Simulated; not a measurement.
## Structure optimisation: nickel, beta-Sn type

The calculation used an electronic-structure code, DFT, PBE, plane waves (420 eV) with PAW, scalar-relativistic.

k-point mesh 15×15×10, Fermi-Dirac smearing 0.1 eV, no spin polarisation. Cell and atoms relax.

Starting structure:

```
Ni
1.0
    -2.19107    2.19107    1.19633
     2.19107   -2.19107    1.19633
     2.19107    2.19107   -1.19633
Ni
2
Direct
  0.00000 0.00000 0.00000
  0.75000 0.25000 0.50000
```

Q: What cell does the relaxation end in?

A: Fddd with a = 2.434 Å, b = 4.340 Å, c = 8.335 Å; 11.01 Å³ per atom against 11.49 at the start (-4.2 %).

The cell has left the beta-Sn structure type; it ends in Fddd.

Q: How much energy does the relaxation gain?

A: 372.0 meV per atom.

The k-point mesh keeps fewer symmetry operations than the starting structure has, so the cell can leave it.

Spin polarisation is off here; a magnetic state may lie lower.

The PBE relaxation behind this (2 atoms in its input) took 7.8 min on one thread of Intel Xeon Platinum 8259CL (Skylake/Cascade Lake). The host was shared, so the time is rough. The program was a development build.
